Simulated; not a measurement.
input.yaml

```yaml
crystal:
  lattice:
    - [0.0, 2.7608283082, 2.7608283082]
    - [2.7608283082, 0.0, 2.7608283082]
    - [2.7608283082, 2.7608283082, 0.0]
  atoms:
    - { symbol: Mo, position: [0.125, 0.125, 0.125] }
    - { symbol: Mo, position: [0.875, 0.875, 0.875] }
hamiltonian:
  xc: pbe
  pseudopotentials:
    kind: paw
    paw:
      Mo: "pseudopotentials/Mo.paw"
basis:
  ecutwfc: 420
  fft_grid_basis: typed
kpoints:
  mp_grid: { grid: [10, 10, 10], shift: [0, 0, 0] }
magnetization:
  spin_polarized: false
scf:
  occupations: { method: fermi_dirac, width: 0.1 }
relax:
  max_steps: 60
  f_tol: 0.01
  cell: {}
```

Output

```
Engine: dft, x86_64-unknown-linux-gnu
Pseudopotentials: kind: paw
Pseudopotential: Mo, paw, valence charge 14, recommended cutoff 420 eV (normal) 
Functional definition: PBE
  parameter kappa = 0.804
  parameter beta = 0.06672455060314922
  exchange = pbe_x(kappa = kappa, mu = beta*pi^2/3)
  correlation = pbe_c(beta = beta)
Crystal: 2 atoms, lattice volume = 42.087 Å³
Basis set: ecut = 420 eV, 869 PW (Γ), exchange–correlation on 54×54×54 points (8 copies of the dense FFT grid, shifted against one another)
Bands: 18, of which v1, the nominal top of the filled ones, is band 14 counted from 1 (13 counted from 0)
Symmetry: 48 space group operations
Space group: Fd-3m (ITA 227), of the structure as read, at distance tolerance 3.5e-5 Å
k-points: 47 of 1000
Non-local potential: Mo, projectors of the file, l = 0: 3, l = 1: 2, l = 2: 2, l = 3: 1
PAW form: soft (Blöchl's): semilocal exchange-correlation on the pseudo side does not see the compensation charge
PAW one-centre angular grid: Mo, 590 points (default); XC on 64 Gauss nodes
Initial density: superposition of atomic densities (neutral atoms: chi_scale 0, normalization atom), corrected by the library's trained network
Initial wavefunctions: pseudopotential atomic-orbital guess
Functional: x = pbe(κ = 0.804, μ = 0.2195149727645171), c = pbe(β = 0.06672455060314922)
SCF iter   1: F=—  HF=-9907.486120 eV  |F-HF|=—  |Δ(HF+E_count)|=         —  Δρ=6.67e-3  dr2=4.82e-3  ethr=1.77e-3  ⟨swp⟩=5.0  Hψ=3910  notcnv=0
SCF iter   2: F=—  HF=-9907.488624 eV  |F-HF|=—  |Δ(HF+E_count)|=   2.50e-3  Δρ=3.81e-3  dr2=1.76e-3  ethr=1.72e-5  ⟨swp⟩=1.5  Hψ=1290  notcnv=0
SCF iter   3: F=—  HF=-9907.489604 eV  |F-HF|=—  |Δ(HF+E_count)|=   9.80e-4  Δρ=3.19e-4  dr2=2.84e-5  ethr=6.28e-6  ⟨swp⟩=2.2  Hψ=1101  notcnv=0
SCF iter   4: F=—  HF=-9907.489625 eV  |F-HF|=—  |Δ(HF+E_count)|=   2.14e-5  Δρ=5.02e-5  dr2=9.71e-7  ethr=1.01e-7  ⟨swp⟩=2.7  Hψ=1470  notcnv=0
SCF iter   5: F=—  HF=-9907.489625 eV  |F-HF|=—  |Δ(HF+E_count)|=   4.75e-7  Δρ=2.02e-5  dr2=1.73e-7  ethr=3.47e-9  ⟨swp⟩=2.0  Hψ=1034  notcnv=0
SCF iter   6: F=-9907.489625 eV  HF=-9907.489625 eV  |F-HF|=2.04e-9  |Δ(HF+E_count)|=   4.47e-8  Δρ=3.03e-6  dr2=4.73e-9  ethr=3.57e-10  ⟨swp⟩=4.0  Hψ=2675  notcnv=0
SCF 1 converged in 6 iterations: F = -9907.489625 eV  dr2 = 4.73e-9
relax step   1: F+E_penalty+E_count = -9907.48962538 eV  Δ(F+E_penalty+E_count) = +0.000e0 eV  max|allowed force component| = 3.701e-17 eV/Å  Δτ_max = 0.0000 Å  P = +11.437 GPa  Ω = 42.087 Å³  (6 SCF iters, dr2 threshold 1.00e-7 eV, accepted)
Crystal: 2 atoms, lattice volume = 46.763 Å³
...
Initial wavefunctions: pseudopotential atomic-orbital guess (no wavefunctions were taken with the density)
iter 1 solved again at ethr=1.57e-7 eV; its pass at ethr=3.10e-3 eV (dr2=4.39e-5 eV) is discarded
SCF iter   1: F=—  HF=-9907.620838 eV  |F-HF|=—  |Δ(HF+E_count)|=         —  Δρ=2.34e-4  dr2=1.75e-6  ethr=1.57e-7  ⟨swp⟩=3.0  Hψ=5853  notcnv=0
SCF iter   2: F=—  HF=-9907.620922 eV  |F-HF|=—  |Δ(HF+E_count)|=   8.42e-5  Δρ=1.21e-4  dr2=4.58e-7  ethr=6.24e-9  ⟨swp⟩=1.7  Hψ=1168  notcnv=0
SCF iter   3: F=—  HF=-9907.620951 eV  |F-HF|=—  |Δ(HF+E_count)|=   2.90e-5  Δρ=2.79e-6  dr2=8.47e-10  ethr=1.63e-9  ⟨swp⟩=3.0  Hψ=1514  notcnv=0
SCF iter   4: F=—  HF=-9907.620951 eV  |F-HF|=—  |Δ(HF+E_count)|=  8.00e-10  Δρ=5.23e-7  dr2=7.53e-11  ethr=3.03e-12  ⟨swp⟩=2.4  Hψ=1151  notcnv=0
iter 5 did not close the SCF: its close was put off for the readings that it lacked (scf_convergence_deferred on its scf_iter line)
SCF iter   5: F=-9907.620951 eV  HF=-9907.620951 eV  |F-HF|=1.82e-12  |Δ(HF+E_count)|=  1.82e-12  Δρ=7.88e-8  dr2=4.99e-12  ethr=1.00e-12  ⟨swp⟩=1.0  Hψ=846  notcnv=0
SCF iter   6: F=-9907.620951 eV  HF=-9907.620951 eV  |F-HF|=1.82e-12  |Δ(HF+E_count)|=  3.64e-12  Δρ=2.26e-8  dr2=2.99e-13  ethr=1.00e-12  ⟨swp⟩=4.0  Hψ=3273  notcnv=0
SCF 5 converged in 6 iterations: F = -9907.620951 eV  dr2 = 2.99e-13
relax step   5: F+E_penalty+E_count = -9907.62095109 eV  Δ(F+E_penalty+E_count) = -6.976e-4 eV  max|allowed force component| = 3.146e-16 eV/Å  Δτ_max = 0.0000 Å  P = +0.000 GPa  Ω = 46.062 Å³  stress off target by 1.65e-4 GPa  SCF on the basis re-selected at this cell (its energy is not comparable with the rows above)  (6 SCF iters)
basis re-selected at this cell: Δ(F+E_penalty+E_count) = -6.976e-4 eV, ΔP = -0.004 GPa vs the last step (what re-selecting the basis moved, of the pressure what is left beyond the Pulay correction that the steps carried, after the strain that the cell walked since its last selection, with what the two solves' SCF thresholds leave and, on support functions, any second-order correction that the steps lacked; it is no measure of the basis error at this ecutwfc). This SCF's stress stands 1.65e-4 GPa from its target on what of the cell is left free (relax.cell.stress_tol is 5.00e-2 GPa) and its largest allowed force component is 3.15e-16 eV/Å (relax.f_tol is 1.00e-2 eV/Å): within both
SCF converged after 6 iterations
Free energy (F): -9907.620951 eV
Harris-Foulkes:  -9907.620951 eV  (|F-HF|=1.82e-12)
Internal energy: -9907.528392 eV  (E = F + TS)
E sigma→0 (E₀):  -9907.574672 eV
Entropy (-TS):   -0.092559 eV (-46.279 meV/atom)
Fermi energy:    12.635203 eV
--- Per-component energies (eV) ---
  E_band       = -318.528625
  E_kinetic    = 883.789242
  E_local      = -2539.005209  (includes V_loc(G=0)·N_el)
  E_nonlocal   = 294.657923
  E_hartree    = 893.767524
  E_xc         = -363.475908
  E_vxc        = -453.277617  (∫ρ·V_xc dr)
  E_paw        = -6405.463727  (= ΣΔE_a)
  E_vpaw       = -292.228107  (= ΣTr[D̂ρ^β])
  E_aug_tail   = 0.000083  (compensation charges beyond the density's cutoff)
  E_ewald      = -2671.798321
  E_smearing   = -0.092559  (= −TS)
  E_closure    = -0.000000  (closes the sum)
  Σ components = -9907.620951   (vs F -9907.620951, Δ=0.00e0)
--- Forces (eV/Å), atoms counted from 1 ---
  atom   1  Mo    -0.00000000    -0.00000000    -0.00000000
  atom   2  Mo     0.00000000     0.00000000     0.00000000
  max |Σ_I F_I| component: 5.55e-17 eV/Å
--- Stress (GPa, compression-positive) ---
        0.000165       0.000000       0.000000
        0.000000       0.000165      -0.000000
        0.000000      -0.000000       0.000165
  P = ⅓ Tr σ = 0.0002 GPa (0.002 kbar)
--- Relaxed structure (4 steps of the walk, 4 accepted, 1 SCFs on fresh bases) ---
  F+E_penalty+E_count = -9907.62095109 eV   max|allowed force component| = 3.146e-16 eV/Å   (the final SCF, on the basis selected at the relaxed cell)
  cell:  # Å, volume = 46.0622 Å³
    - [1.2228892878949416e-33, 2.8451482237059147, 2.8451482237059147]
    - [2.8451482237059147, 3.9743901856585595e-33, 2.8451482237059147]
    - [2.8451482237059147, 2.8451482237059147, 1.5286116098686768e-33]
  atoms:
    - { symbol: Mo, position: [0.125, 0.125, 0.125] }
    - { symbol: Mo, position: [0.8749999999999999, 0.8749999999999999, 0.8749999999999999] }
```

Launched by

```sh
dft run input.yaml --threads 1 --pin off --max-ram 3584MiB --backend cpu --events-out ev --progress --plain --runs-dir out
```

On 1 thread of Intel(R) Xeon(R) Platinum 8259CL CPU @ 2.50GHz (Skylake/Cascade Lake) (shared host) this took about 13 s of wall time and 12 s of CPU time.
